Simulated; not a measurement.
Rb₂S (antifluorite): gap against strain (uniaxial along z, other directions held)

Rb₂S in the antifluorite structure, relaxed with r2SCAN, then strained (uniaxial along z, other directions held; changes of length per length, axes as in the cell below) with the atoms relaxed again within the symmetry that is left. The symmetry is Fm-3m (No. 225, cubic); conventional cell a = 7.769 Å, 39.08 Å³ an atom. Around S lie 8 Rb at 3.36 Å; around Rb lie 4 S at 3.36 Å. No spin polarisation and no zero-point or thermal motion.

```xyz
3
Lattice="0.0000 3.8845 3.8845 3.8845 0.0000 3.8845 3.8845 3.8845 0.0000" Properties=species:S:1:pos:R:3 pbc="T T T"
S     0.0000    0.0000    0.0000
Rb    1.9422    1.9422    1.9422
Rb    5.8267    5.8267    5.8267
```

Gaps are the least over each mesh (PBE 6×6×6, r2SCAN 6×6×6, HSE06 4×4×4 when unstrained) and the special points, which keep their unstrained names; stress is the change from the unstrained cell, compression positive.

```csv
strain (%),"gap, PBE (eV)","gap, r2SCAN (eV)","gap, HSE06 (eV)","edges, HSE06","stress along the strain, r2SCAN (GPa)","energy rise, r2SCAN (meV/atom)"
-2.31,2.050,2.396,2.957,X → Γ,+0.71,2.0
0.0,2.015,2.361,2.917,X → Γ,0.00,0.0
+1.65,1.972,2.319,2.868,X → Γ,-0.48,0.9
+4.86,1.886,2.238,2.773,X → Γ,-1.38,8.2
```

**Question.** Estimate the row for a strain of +0.6 %.

**Answer.**
```csv
strain (%),"gap, PBE (eV)","gap, r2SCAN (eV)","gap, HSE06 (eV)","edges, HSE06","stress along the strain, r2SCAN (GPa)","energy rise, r2SCAN (meV/atom)"
+0.6,1.999,2.346,2.899,X → Γ,-0.18,0.1
```

Between zero and the nearest strains the slope of the HSE06 gap against strain is -0.018 eV per percent for negative and -0.029 for positive strain.

The meshes of the hybrids are coarse, so their gaps aren't converged to the digits shown.

Time and hardware: 18 timed runs behind this (inputs of 3 atoms) needed 1.2 to 81 s of wall time each (median 5.2 s), on 2 to 4 threads of Intel Xeon Platinum 8375C (Ice Lake), where recorded. For example: PBE single point (4 runs), 1.2 to 3.1 s each on 4 threads; r2SCAN single point (5 runs), 2.9 to 7.2 s each on 2 to 4 threads; PBE relaxation, 5.7 s on 2 threads; HSE06 single point (5 runs), 24 to 81 s each on 2 to 4 threads. Each time covers all that its run computed. Some hosts were shared, and the program was a development build.
